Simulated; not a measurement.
# CdO: short molecular dynamics of a 16-atom cell

How do the atoms of CdO (zincblende) move when started on their sites? Runs: PBEsol, 20 steps of 1.5 fs under a Langevin thermostat at 1300 K; r2SCAN, 20 steps of 1.5 fs under a Nosé-Hoover thermostat at 800 K. The cell is a 2×2×2 supercell of the structure relaxed with r2SCAN.

Program: an electronic-structure code. Level of theory: DFT, plane waves, PAW, no spin polarisation. These are calculated values, not measurements.

**1. The structure to begin with**

The cell holds 16 atoms (Cd8O8): a = 7.172 Å, b = 7.172 Å, c = 7.172 Å, α = 60.00°, β = 60.00°, γ = 60.00°.

As a file:

```xyz
16
Lattice="0.0000 5.0714 5.0714 5.0714 0.0000 5.0714 5.0714 5.0714 0.0000" Properties=species:S:1:pos:R:3 pbc="T T T"
Cd    0.0000    0.0000    0.0000
O     1.2679    1.2679    1.2679
Cd    2.5357    2.5357    0.0000
O     3.8036    3.8036    1.2679
Cd    2.5357    0.0000    2.5357
O     3.8036    1.2679    3.8036
Cd    5.0714    2.5357    2.5357
O     6.3393    3.8036    3.8036
Cd    0.0000    2.5357    2.5357
O     1.2679    3.8036    3.8036
Cd    2.5357    5.0714    2.5357
O     3.8036    6.3393    3.8036
Cd    2.5357    2.5357    5.0714
O     3.8036    3.8036    6.3393
Cd    5.0714    5.0714    5.0714
O     6.3393    6.3393    6.3393
```

**2. Run 1: PBEsol**

The input, input.yaml:

```yaml
crystal:
  lattice:
    - [0.0, 5.0714355419, 5.0714355419]
    - [5.0714355419, 0.0, 5.0714355419]
    - [5.0714355419, 5.0714355419, 0.0]
  atoms:
    - { symbol: Cd, position: [0.0, 0.0, 0.0] }
    - { symbol: O, position: [0.125, 0.125, 0.125] }
    - { symbol: Cd, position: [0.0, 0.0, 0.5] }
    - { symbol: O, position: [0.125, 0.125, 0.625] }
    - { symbol: Cd, position: [0.0, 0.5, 0.0] }
    - { symbol: O, position: [0.125, 0.625, 0.125] }
    - { symbol: Cd, position: [0.0, 0.5, 0.5] }
    - { symbol: O, position: [0.125, 0.625, 0.625] }
    - { symbol: Cd, position: [0.5, 0.0, 0.0] }
    - { symbol: O, position: [0.625, 0.125, 0.125] }
    - { symbol: Cd, position: [0.5, 0.0, 0.5] }
    - { symbol: O, position: [0.625, 0.125, 0.625] }
    - { symbol: Cd, position: [0.5, 0.5, 0.0] }
    - { symbol: O, position: [0.625, 0.625, 0.125] }
    - { symbol: Cd, position: [0.5, 0.5, 0.5] }
    - { symbol: O, position: [0.625, 0.625, 0.625] }
kpoints:
  mp_grid: { grid: [2, 2, 2] }
hamiltonian:
  xc: pbesol
scf:
  occupations: { method: fermi_dirac, width: 0.112 }
md:
  ensemble: nvt_langevin
  temperature: 1300
  timestep: 1.5
  n_steps: 20
  initial_velocities: maxwell_boltzmann
  seed: 3417
```

Command:

```sh
> dft run input.yaml --threads 4 --pin off --max-ram 3686MiB --backend cpu --events-out ev --progress --plain --runs-dir out
```

Log, cut to the lines that bear on the results:

```text
Warning: md: disabling space-group detection — thermal motion breaks the input geometry's symmetry, so no spatial operation reduces the k-mesh or symmetrises the density; time reversal is kept, so that k and −k are solved as one point where they differ and the mesh holds both, and exact [...]
Warning: RAYON_NUM_THREADS=4 ignored (pool sized by the plan → 4); use --threads N
band count auto-derived: 126 (N_el = 208.0; filled up to band 104; 125 by the electrons, moments and atoms)
[...]
Pseudopotentials: kind: paw
Pseudopotential: Cd, paw, valence charge 20, recommended cutoff 420 eV (normal), Cd.paw
Pseudopotential: O, paw, valence charge 6, recommended cutoff 420 eV (normal), O.paw
Functional definition: PBEsol
[...]
Crystal: 16 atoms, lattice volume = 260.869 Å³
Basis set: ecut = 420 eV, 5029 PW (Γ), exchange–correlation on 96×96×96 points (8 copies of the dense FFT grid, shifted against one another)
Bands: 126, of which v1, the nominal top of the filled ones, is band 104 counted from 1 (103 counted from 0)
Symmetry: 1 space group operations
k-points: 8
[...]
SCF iter   1: F=—  HF=-69954.861791 eV  |F-HF|=—  |Δ(HF+E_count)|=         —  Δρ=1.47e-2  dr2=5.10e-1  ethr=1.77e-3  ⟨swp⟩=5.0  Hψ=3231  notcnv=0  defer=29
[...]
md step     0: t =     0.00 fs  T =  1218.8 K  F+E_penalty+E_count = -69954.73898835 eV  E_kin = 2.520570 eV  (7 SCF iters)
[...]
md step     6: t =     9.00 fs  T =   834.2 K  F+E_penalty+E_count = -69954.02376852 eV  E_kin = 1.725239 eV  (5 SCF iters)
[...]
md step     7: t =    10.50 fs  T =   676.3 K  F+E_penalty+E_count = -69953.83731016 eV  E_kin = 1.398631 eV  (5 SCF iters)
[...]
SCF iter   2: F=—  HF=-69953.667681 eV  |F-HF|=—  |Δ(HF+E_count)|=   1.55e-5  Δρ=8.91e-5  dr2=2.01e-5  ethr=2.64e-8  ⟨swp⟩=2.0  Hψ=1737  notcnv=0  defer=110
```

**3. The log goes on: nvt_langevin at 1300 K**

The log, continued, cut to the lines that bear on the results:

```text
SCF iter   3: F=—  HF=-69953.667607 eV  |F-HF|=—  |Δ(HF+E_count)|=   7.45e-5  Δρ=1.48e-5  dr2=5.09e-7  ethr=9.67e-9  ⟨swp⟩=2.2  Hψ=1454  notcnv=0  defer=110
[...]
md step     8: t =    12.00 fs  T =   579.6 K  F+E_penalty+E_count = -69953.66742946 eV  E_kin = 1.198795 eV  (5 SCF iters)
[...]
md step    11: t =    16.50 fs  T =   482.4 K  F+E_penalty+E_count = -69953.31321545 eV  E_kin = 0.997587 eV  (5 SCF iters)
[...]
md step    14: t =    21.00 fs  T =   552.8 K  F+E_penalty+E_count = -69953.26675589 eV  E_kin = 1.143294 eV  (5 SCF iters)
[...]
md step    17: t =    25.50 fs  T =   771.5 K  F+E_penalty+E_count = -69953.43910707 eV  E_kin = 1.595652 eV  (5 SCF iters)
[...]
md step    19: t =    28.50 fs  T =  1048.2 K  F+E_penalty+E_count = -69953.58704723 eV  E_kin = 2.167825 eV  (5 SCF iters)
[...]
md step    20: t =    30.00 fs  T =  1194.8 K  F+E_penalty+E_count = -69953.65780741 eV  E_kin = 2.471065 eV  (7 SCF iters)
SCF converged after 7 iterations
Free energy (F): -69953.657807 eV
[...]
E sigma→0 (E₀):  -69953.611081 eV
Entropy (-TS):   -0.093454 eV (-5.841 meV/atom)
Fermi energy:    8.870507 eV
[...]
--- Forces (eV/Å), atoms counted from 1 ---
  atom   1  Cd    -0.33923799    -0.13992860     0.68414609
  atom   2  O      0.37433087     0.82047836    -0.41246926
  atom   3  Cd     0.18203687    -0.11656905     0.52794364
  atom   4  O     -0.38959609    -0.36918039     0.09546490
  atom   5  Cd    -1.03853503     0.85257184     0.82321156
  atom   6  O      0.52911360    -0.19330815    -0.77337885
  atom   7  Cd    -0.95851962     0.13386741    -0.55325464
  atom   8  O      0.64952176     0.03167253     0.74063275
[...]
--- MD trajectory: 20 steps, t = 0.0 → 30.0 fs ---
  final state: T = 1194.8 K   F+E_penalty+E_count = -69953.65780741 eV   E_kin = 2.471065 eV
```

Wall time 98 s (4 threads of an Arm CPU, shared host); peak memory 1.1 GiB.

**4. What the atoms did**

One step in 2; energies are changes from step 0; msd is the mean square displacement from the start, the centre of mass held:

| time (fs) | T (K) | potential energy change (meV/atom) | msd O (Å²) | msd Cd (Å²) |
| --- | --- | --- | --- | --- |
| 0.0 | 1219 | 0.0 | 0.000 | 0.000 |
| 3.0 | 1108 | 5.5 | 0.002 | 0.000 |
| 6.0 | 1067 | 21.9 | 0.009 | 0.001 |
| 9.0 | 834 | 44.7 | 0.017 | 0.001 |
| 12.0 | 580 | 67.0 | 0.025 | 0.002 |
| 15.0 | 461 | 83.2 | 0.031 | 0.003 |
| 18.0 | 449 | 93.2 | 0.035 | 0.004 |
| 21.0 | 553 | 92.0 | 0.034 | 0.005 |
| 24.0 | 670 | 85.3 | 0.032 | 0.006 |
| 27.0 | 886 | 76.8 | 0.029 | 0.008 |
| 30.0 | 1195 | 67.6 | 0.024 | 0.010 |

time (fs), T (K) and a bar:
```
      0.0       1219 ##############################
      1.5       1171 ############################
      3.0       1108 ##########################
      4.5       1161 ############################
      6.0       1067 ########################
      7.5        913 ##################
      9.0        834 ###############
     10.5        676 #########
     12.0        580 #####
     13.5        533 ###
     15.0        461 
     16.5        482 #
     18.0        449 
     19.5        539 ####
     21.0        553 ####
     22.5        588 #####
     24.0        670 #########
     25.5        772 #############
     27.0        886 #################
     28.5       1048 #######################
     30.0       1195 #############################
```

Pair distribution over the second half of the run:

| r (Å) | g Cd–O |
| --- | --- |
| 0.68 | 0.00 |
| 0.84 | 0.00 |
| 1.00 | 0.00 |
| 1.16 | 0.00 |
| 1.32 | 0.00 |
| 1.48 | 0.00 |
| 1.64 | 0.00 |
| 1.80 | 0.10 |
| 1.96 | 1.48 |
| 2.12 | 5.49 |
| 2.28 | 5.56 |
| 2.44 | 0.89 |
| 2.60 | 0.00 |
| 2.76 | 0.00 |

First peaks of g(r) (not always the tallest), and, where a minimum follows, the mean number of second-named atoms round a first-named one up to the next minimum:

| pair | peak (Å) | height | minimum (Å) | neighbours |
| --- | --- | --- | --- | --- |
| Cd–O | 2.20 | 6.7 | 2.60 | 4.0 |

**5. Snapshots as a file**

Extended XYZ, with forces in eV/Å:

```xyz
16
Lattice="0.000 5.071 5.071 5.071 0.000 5.071 5.071 5.071 0.000" Properties=species:S:1:pos:R:3:forces:R:3 pbc="T T T" time_fs=4.5 T=1161 dE=0.1981
Cd    0.007    0.003   -0.007    0.037   -0.109   -0.132
O     1.217    1.248    1.304    0.432    0.195   -0.292
Cd    2.527    2.541   -0.019    0.118   -0.250    0.194
O     3.756    3.884    1.264    0.377   -0.830   -0.246
Cd    2.555    0.007    2.527   -0.138    0.191    0.278
O     3.751    1.323    3.894    0.638   -0.605   -0.941
Cd    5.070    2.524    2.530   -0.325    0.208    0.030
O     6.347    3.789    3.792   -0.095    0.101   -0.014
Cd   -0.010    2.540    2.545   -0.251   -0.018   -0.136
O     1.258    3.781    3.760   -0.027    0.198    0.423
Cd    2.537    5.065    2.535   -0.418    0.135    0.030
O     3.812    6.272    3.768   -0.122    0.577    0.351
Cd    2.558    2.529    5.086   -0.728    0.457    0.337
O     3.774    3.842    6.317    0.196   -0.222    0.265
Cd    5.069    5.076    5.085    0.141   -0.152   -0.260
O     6.300    6.337    6.334    0.165    0.123    0.113
16
Lattice="0.000 5.071 5.071 5.071 0.000 5.071 5.071 5.071 0.000" Properties=species:S:1:pos:R:3:forces:R:3 pbc="T T T" time_fs=10.5 T=676 dE=0.9017
Cd    0.013    0.008   -0.020   -0.043   -0.197   -0.168
O     1.161    1.222    1.344    0.751    0.369   -0.544
Cd    2.506    2.548   -0.048    0.260   -0.371    0.400
O     3.712    3.953    1.266    0.735   -1.591   -0.772
Cd    2.578    0.013    2.510   -0.386    0.427    0.627
O     3.693    1.382    3.976    1.752   -1.768   -2.258
Cd    5.075    2.510    2.531   -0.617    0.379    0.063
O     6.333    3.787    3.775    0.000    0.142   -0.005
Cd   -0.024    2.550    2.559   -0.568   -0.202   -0.354
O     1.231    3.756    3.722    0.114    0.537    0.797
Cd    2.533    5.066    2.535   -1.050    0.137    0.068
O     3.823    6.190    3.719   -0.067    1.301    0.765
Cd    2.580    2.525    5.104   -1.855    1.338    1.117
O     3.742    3.906    6.269    0.264   -0.620    0.625
Cd    5.068    5.088    5.108    0.229   -0.276   -0.754
O     6.255    6.333    6.316    0.481    0.394    0.396
16
Lattice="0.000 5.071 5.071 5.071 0.000 5.071 5.071 5.071 0.000" Properties=species:S:1:pos:R:3:forces:R:3 pbc="T T T" time_fs=15.0 T=461 dE=1.3313
Cd    0.010    0.012   -0.034   -0.096   -0.206   -0.004
O     1.143    1.205    1.360    0.729    0.546   -0.610
Cd    2.490    2.553   -0.067    0.295   -0.371    0.490
O     3.699    3.965    1.269    0.769   -1.770   -0.941
Cd    2.585    0.011    2.502   -0.602    0.651    0.883
O     3.673    1.392    4.006    2.189   -2.207   -2.823
Cd    5.085    2.504    2.534   -0.766    0.283   -0.100
O     6.310    3.787    3.748    0.193    0.148    0.176
Cd   -0.034    2.559    2.573   -0.670   -0.435   -0.606
O     1.192    3.741    3.734    0.470    0.785    0.804
Cd    2.524    5.065    2.534   -1.249    0.072    0.136
O     3.839    6.158    3.701   -0.207    1.495    0.776
Cd    2.593    2.521    5.113   -2.259    1.838    1.509
O     3.721    3.959    6.250    0.307   -1.063    0.570
Cd    5.070    5.095    5.117    0.159   -0.471   -1.115
O     6.237    6.322    6.278    0.738    0.706    0.855
16
Lattice="0.000 5.071 5.071 5.071 0.000 5.071 5.071 5.071 0.000" Properties=species:S:1:pos:R:3:forces:R:3 pbc="T T T" time_fs=19.5 T=539 dE=1.5018
Cd    0.009    0.020   -0.049   -0.153   -0.253    0.222
O     1.134    1.194    1.366    0.649    0.712   -0.617
Cd    2.479    2.556   -0.082    0.265   -0.319    0.517
O     3.697    3.945    1.266    0.617   -1.600   -0.838
Cd    2.586    0.011    2.493   -0.764    0.787    1.043
O     3.671    1.380    4.010    2.089   -2.074   -2.821
Cd    5.092    2.496    2.540   -0.863    0.180   -0.290
O     6.290    3.794    3.717    0.374    0.128    0.389
Cd   -0.047    2.569    2.587   -0.582   -0.519   -0.818
O     1.164    3.728    3.766    0.784    0.886    0.660
Cd    2.512    5.066    2.530   -1.098   -0.057    0.114
O     3.852    6.162    3.688   -0.488    1.356    0.679
Cd    2.604    2.515    5.127   -2.142    1.958    1.516
O     3.728    4.009    6.243    0.145   -1.575    0.485
Cd    5.068    5.104    5.116    0.103   -0.628   -1.559
O     6.224    6.313    6.240    1.063    1.016    1.317
16
Lattice="0.000 5.071 5.071 5.071 0.000 5.071 5.071 5.071 0.000" Properties=species:S:1:pos:R:3:forces:R:3 pbc="T T T" time_fs=25.5 T=772 dE=1.2999
Cd    0.009    0.035   -0.071   -0.250   -0.193    0.469
O     1.141    1.197    1.353    0.459    0.890   -0.561
Cd    2.467    2.557   -0.098    0.199   -0.215    0.522
O     3.734    3.890    1.236    0.024   -0.942   -0.290
Cd    2.583    0.005    2.478   -0.984    0.925    1.118
O     3.679    1.345    3.944    1.236   -1.046   -1.759
Cd    5.092    2.490    2.548   -0.955    0.089   -0.497
O     6.269    3.813    3.675    0.551    0.098    0.682
Cd   -0.073    2.585    2.597   -0.192   -0.398   -0.927
O     1.151    3.715    3.825    0.985    0.737    0.185
Cd    2.491    5.072    2.531   -0.437   -0.340   -0.094
O     3.872    6.198    3.706   -1.069    0.964    0.248
Cd    2.604    2.513    5.150   -1.179    1.311    0.727
O     3.759    4.052    6.252    0.066   -2.116    0.288
Cd    5.067    5.124    5.104    0.172   -0.811   -1.793
O     6.218    6.325    6.205    1.375    1.049    1.682
16
Lattice="0.000 5.071 5.071 5.071 0.000 5.071 5.071 5.071 0.000" Properties=species:S:1:pos:R:3:forces:R:3 pbc="T T T" time_fs=30.0 T=1195 dE=1.0812
Cd    0.014    0.049   -0.091   -0.339   -0.140    0.684
O     1.153    1.229    1.320    0.374    0.820   -0.412
Cd    2.452    2.558   -0.113    0.182   -0.117    0.528
O     3.776    3.832    1.200   -0.390   -0.369    0.095
Cd    2.581    0.001    2.463   -1.039    0.853    0.823
O     3.703    1.304    3.863    0.529   -0.193   -0.773
Cd    5.093    2.490    2.550   -0.959    0.134   -0.553
O     6.251    3.844    3.654    0.650    0.032    0.741
Cd   -0.095    2.599    2.602    0.091   -0.307   -0.953
O     1.143    3.703    3.874    1.160    0.572   -0.221
Cd    2.476    5.077    2.534    0.038   -0.520   -0.182
O     3.886    6.233    3.740   -1.480    0.682   -0.168
Cd    2.601    2.510    5.170   -0.412    0.755   -0.083
O     3.791    4.041    6.247   -0.067   -2.071    0.382
Cd    5.070    5.138    5.094    0.422   -0.705   -1.520
O     6.236    6.354    6.202    1.238    0.574    1.614
```

**6. Run 2: r2SCAN**

input.yaml: that of step 2 with these lines changed.

```diff
@@ -25,8 +25,8 @@
 hamiltonian:
-  xc: pbesol
+  xc: r2scan
 scf:
-  occupations: { method: fermi_dirac, width: 0.112 }
+  occupations: { method: fermi_dirac, width: 0.069 }
 md:
-  ensemble: nvt_langevin
-  temperature: 1300
+  ensemble: nvt_nose_hoover
+  temperature: 800
   timestep: 1.5
@@ -34,2 +34,2 @@
   initial_velocities: maxwell_boltzmann
-  seed: 3417
+  seed: 5776
```

Command:

```sh
> dft run input.yaml --threads 4 --pin off --max-ram 3686MiB --backend cpu --events-out ev --progress --plain --runs-dir out
```

Log, cut to the lines that bear on the results:

```text
Warning: md: disabling space-group detection — thermal motion breaks the input geometry's symmetry, so no spatial operation reduces the k-mesh or symmetrises the density; time reversal is kept, so that k and −k are solved as one point where they differ and the mesh holds both, and exact [...]
Warning: RAYON_NUM_THREADS=4 ignored (pool sized by the plan → 4); use --threads N
[...]
[... 1 set-up line as earlier in the session ...]
Pseudopotential: Cd, paw, valence charge 20, recommended cutoff 500 eV (meta_gga), Cd.paw
Pseudopotential: O, paw, valence charge 6, recommended cutoff 500 eV (meta_gga), O.paw
Functional definition: r2SCAN
[...]
Crystal: 16 atoms, lattice volume = 260.869 Å³
Basis set: ecut = 500 eV, 6615 PW (Γ), exchange–correlation on 216×216×216 points (64 copies of the dense FFT grid, shifted against one another)
Bands: 125, of which v1, the nominal top of the filled ones, is band 104 counted from 1 (103 counted from 0)
[... 1 set-up line as earlier in the session ...]
k-points: 8
[...]
SCF iter   1: F=—  HF=-70691.605573 eV  |F-HF|=—  |Δ(HF+E_count)|=         —  Δρ=1.04e-2  dr2=2.76e-1  dr2_τ=4.70e-1  ethr=1.77e-3  ⟨swp⟩=5.0  Hψ=3184  notcnv=0  defer=49
[...]
md step     0: t =     0.00 fs  T =   800.0 K  F+E_penalty+E_count = -70691.77027089 eV  E_kin = 1.551120 eV  conserved = -70690.21915090 eV  (8 SCF iters)
[...]
md step     5: t =     7.50 fs  T =   682.9 K  F+E_penalty+E_count = -70691.54241829 eV  E_kin = 1.324015 eV  conserved = -70690.21860776 eV  (4 SCF iters)
[...]
md step     6: t =     9.00 fs  T =   638.1 K  F+E_penalty+E_count = -70691.45510668 eV  E_kin = 1.237176 eV  conserved = -70690.21832899 eV  (3 SCF iters)
SCF iter   1: F=—  HF=-70691.362693 eV  |F-HF|=—  |Δ(HF+E_count)|=         —  Δρ=4.46e-5  dr2=1.79e-6  dr2_τ=4.76e-5  ethr=1.49e-8  ⟨swp⟩=3.1  Hψ=2135  notcnv=0  defer=70
[...]
```

**7. The log goes on: nvt_nose_hoover at 800 K**

The log, continued, cut to the lines that bear on the results:

```text
SCF iter   2: F=—  HF=-70691.362621 eV  |F-HF|=—  |Δ(HF+E_count)|=   7.28e-5  Δρ=3.85e-6  dr2=2.96e-8  dr2_τ=2.21e-9  ethr=8.62e-10  ⟨swp⟩=2.0  Hψ=1688  notcnv=0  defer=70
[...]
md step     7: t =    10.50 fs  T =   590.7 K  F+E_penalty+E_count = -70691.36262064 eV  E_kin = 1.145293 eV  conserved = -70690.21801479 eV  (3 SCF iters)
[...]
md step    10: t =    15.00 fs  T =   459.5 K  F+E_penalty+E_count = -70691.10575284 eV  E_kin = 0.890882 eV  conserved = -70690.21709104 eV  (7 SCF iters)
[...]
md step    13: t =    19.50 fs  T =   393.6 K  F+E_penalty+E_count = -70690.97512176 eV  E_kin = 0.763234 eV  conserved = -70690.21673706 eV  (3 SCF iters)
[...]
md step    16: t =    24.00 fs  T =   418.0 K  F+E_penalty+E_count = -70691.01867254 eV  E_kin = 0.810440 eV  conserved = -70690.21720378 eV  (2 SCF iters)
[...]
SCF converged after 2 iterations
Free energy (F): -70691.233518 eV
[...]
E sigma→0 (E₀):  -70691.213004 eV
Entropy (-TS):   -0.041028 eV (-2.564 meV/atom)
Fermi energy:    8.657837 eV
[...]
--- Forces (eV/Å), atoms counted from 1 ---
  atom   1  Cd    -0.51615323    -0.60614486    -0.22849580
  atom   2  O     -0.10848348     0.06053737     0.86901163
  atom   3  Cd     0.22331734     0.69193404    -0.17122456
  atom   4  O      0.33197395    -0.03265854     0.12433434
  atom   5  Cd    -0.42205750    -0.15663075    -0.12212532
  atom   6  O      0.86557480    -0.12056784    -0.22351626
  atom   7  Cd    -1.16233926     0.13195506    -0.04565091
  atom   8  O      0.30937583     0.64249647     0.30839152
[...]
--- MD trajectory: 20 steps, t = 0.0 → 30.0 fs ---
  final state: T = 533.1 K   F+E_penalty+E_count = -70691.23351782 eV   E_kin = 1.033569 eV
  conserved energy: peak-to-peak 2.425e-3 eV (1.516e-4 eV/atom) over 30.0 fs
```

It took 4.5 min on 4 threads of an Arm CPU, shared host; peak memory 1.7 GiB.

**8. What the atoms did**

One step in 2; energies are changes from step 0; msd is the mean square displacement from the start, the centre of mass held:

| time (fs) | T (K) | potential energy change (meV/atom) | conserved energy change (meV/atom) | msd O (Å²) | msd Cd (Å²) |
| --- | --- | --- | --- | --- | --- |
| 0.0 | 800 | 0.0 | 0.00 | 0.000 | 0.000 |
| 3.0 | 780 | 2.4 | 0.00 | 0.001 | 0.000 |
| 6.0 | 723 | 9.4 | 0.02 | 0.003 | 0.001 |
| 9.0 | 638 | 19.7 | 0.05 | 0.006 | 0.002 |
| 12.0 | 543 | 31.3 | 0.09 | 0.010 | 0.003 |
| 15.0 | 459 | 41.5 | 0.13 | 0.013 | 0.004 |
| 18.0 | 406 | 48.2 | 0.15 | 0.015 | 0.006 |
| 21.0 | 392 | 49.9 | 0.15 | 0.016 | 0.008 |
| 24.0 | 418 | 47.0 | 0.12 | 0.015 | 0.010 |
| 27.0 | 471 | 40.8 | 0.09 | 0.014 | 0.012 |
| 30.0 | 533 | 33.5 | 0.06 | 0.013 | 0.014 |

time (fs), T (K) and a bar:
```
      0.0        800 ##############################
      1.5        795 ##############################
      3.0        780 #############################
      4.5        756 ###########################
      6.0        723 ########################
      7.5        683 #####################
      9.0        638 ##################
     10.5        591 ###############
     12.0        543 ###########
     13.5        499 ########
     15.0        459 #####
     16.5        428 ###
     18.0        406 #
     19.5        394 
     21.0        392 
     22.5        401 #
     24.0        418 ##
     25.5        442 ####
     27.0        471 ######
     28.5        502 ########
     30.0        533 ##########
```

Pair distribution over the second half of the run:

| r (Å) | g Cd–O |
| --- | --- |
| 0.68 | 0.00 |
| 0.84 | 0.00 |
| 1.00 | 0.00 |
| 1.16 | 0.00 |
| 1.32 | 0.00 |
| 1.48 | 0.00 |
| 1.64 | 0.00 |
| 1.80 | 0.00 |
| 1.96 | 0.66 |
| 2.12 | 6.09 |
| 2.28 | 6.35 |
| 2.44 | 0.33 |
| 2.60 | 0.00 |
| 2.76 | 0.00 |

First peaks of g(r) (not always the tallest), and, where a minimum follows, the mean number of second-named atoms round a first-named one up to the next minimum:

| pair | peak (Å) | height | minimum (Å) | neighbours |
| --- | --- | --- | --- | --- |
| Cd–O | 2.20 | 7.7 | 2.52 | 4.0 |

(Continued in part 2 of 2.)
